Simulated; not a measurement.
Computed with DFT PBE, scalar-relativistic, plane waves, PAW. All cells share a 420 eV cutoff and Γ-centred k meshes spaced at most about 0.3 Å⁻¹ (about 0.25 or finer for metals, 2π included). Spin is collinear in cells that carry moments; the others ran without spin or lost their moments.

Each guess is relaxed in cell and atoms at zero pressure, on a coarse mesh first where it starts far from rest and then on a converged one. The steps can't lower the symmetry of the start, but it can rise. Energies are static (0 K, no zero-point motion).

Two unrelaxed guesses for ScBiTe3:

A.

```xyz
5
Lattice="5.3473 0.0000 0.0000 0.0000 5.3473 0.0000 0.0000 0.0000 5.3473" Properties=species:S:1:pos:R:3 pbc="T T T"
Sc    2.6736    2.6736    2.6736
Bi    0.0000    0.0000    0.0000
Te    0.0000    2.6736    2.6736
Te    2.6736    0.0000    2.6736
Te    2.6736    2.6736    0.0000
```

B.

```xyz
5
Lattice="5.2316 0.0000 0.0000 0.0000 5.2316 0.0000 0.0000 0.0000 5.2316" Properties=species:S:1:pos:R:3 pbc="T T T"
Sc    0.0000    0.0000    0.0000
Bi    2.6158    2.6158    2.6158
Te    0.0000    2.6158    2.6158
Te    2.6158    2.6158    0.0000
Te    2.6158    0.0000    2.6158
```

Question: Do they relax into the same structure? If not, which is lower?

Answer: No. A ends lower, by 0.59 eV/atom. A: Pm-3m at 30.6 Å³/atom → Pm-3m (cubic perovskite type) at 33.8 Å³/atom; B: Pm-3m at 28.6 Å³/atom → Pm-3m (cubic perovskite type) at 39.5 Å³/atom. Counting Te atoms around Bi and Sc (those within 1.25 times the shortest such distance or 1.15 times the sum of covalent radii; the shortest distance is added where it is long for a bond), the end of A has Sc 6, Bi 12 from 3.9 Å and the end of B has Sc 12 from 4.1 Å, Bi 6. End of A. Conventional cell: a = 5.529 Å. Around Sc lie 6 Te at 2.76 Å; Bi has 12 Te at 3.91 Å; Te is surrounded by 2 Sc at 2.76 Å, 4 Bi at 3.91 Å and 8 Te at 3.91 Å. End of B. Conventional cell: a = 5.825 Å. Sc is surrounded by 12 Te at 4.12 Å; around Bi lie 6 Te at 2.91 Å; Te has 2 Bi at 2.91 Å, 4 Sc at 4.12 Å and 8 Te at 4.12 Å.

Ends held by symmetry can be saddle points. Neither end is the lowest form computed: that has space group P4mm (No. 99) and lies 212 meV/atom below the better end. Spin–orbit coupling, which can matter for Bi and Te, is left out. The magnetic state reached may not be the lowest. Some types were kept out of the candidates beforehand, so the set may lack a known form.
